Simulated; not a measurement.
**LaBi: a single-point run**

Aim: a sound single-point run of LaBi. The structure is shown as the input types it. The cell is built on a prototype (zincblende) and needn't be the phase found in nature.

Computed with an electronic-structure code (density functional or hybrid calculation with the settings of its input, plane waves (as first typed), unless a step's input says otherwise).

5 further runs of the same task are left out: 1 for a known fault of the program, 4 that didn't finish.

## (1) Starting point

It takes space group F-43m (No. 216, cubic). The conventional cell has a = 7.388 Å, b = 7.388 Å, c = 7.388 Å, α = 90.00°, β = 90.00°, γ = 90.00°. La (site symmetry -43m) is surrounded by 4 Bi at 3.20 Å. Around Bi (site symmetry -43m) lie 4 La at 3.20 Å.

Coordinates:

```cif
data_structure
_symmetry_space_group_name_H-M 'F-43m'
_symmetry_Int_Tables_number 216
_cell_length_a 7.3880
_cell_length_b 7.3880
_cell_length_c 7.3880
_cell_angle_alpha 90.000
_cell_angle_beta 90.000
_cell_angle_gamma 90.000
_cell_volume 403.26
loop_
_atom_site_label
_atom_site_type_symbol
_atom_site_symmetry_multiplicity
_atom_site_Wyckoff_symbol
_atom_site_fract_x
_atom_site_fract_y
_atom_site_fract_z
_atom_site_occupancy
La1 La 4 a 0.00000 0.00000 0.00000 1
Bi1 Bi 4 d 0.25000 0.25000 0.75000 1
```

## (2) Input and run

File input.yaml:

```yaml
crystal:
  lattice:
    - [0.0, 3.6940207657, 3.6940207657]
    - [3.6940207657, 0.0, 3.6940207657]
    - [3.6940207657, 3.6940207657, 0.0]
  atoms:
    - { symbol: La, position: [0.0, 0.0, 0.0] }
    - { symbol: Bi, position: [0.25, 0.25, 0.25] }
kpoints:
  mp_grid: { grid: [4, 4, 4] }
hamiltonian:
  xc: pbe
scf:
  occupations: { method: fixed }
  n_extra_bands: 4
  max_iter: 87
output:
  forces: true
  stress: true
  eigenvalues: true
basis:
  ecutwfc: 80
```

Run with:

```console
> dft run input.yaml --threads 4 --pin off --max-ram 3686MiB --backend cpu --events-out ev --progress --plain --runs-dir out
```

What happens when this is run?

The program finished normally, with warnings (band overlap at count, cutoff below recommended, metallic iterate). Its log warns: «basis.ecutwfc = 80 eV is below the records' recommended 420 eV ...»

In the input, basis.ecutwfc is 80. With so few plane waves the basis is incomplete by a wide margin. The potentials' recommended cutoff is 420 eV.

The test: delete basis.ecutwfc (the default then holds).

Time and hardware: of two timed runs behind this (inputs of 2 atoms), the shorter needed 0.53 s of wall time and the longer 1 s, on 4 threads (processor not recorded). For example: PBE single point, 1 s. The program was a development build.
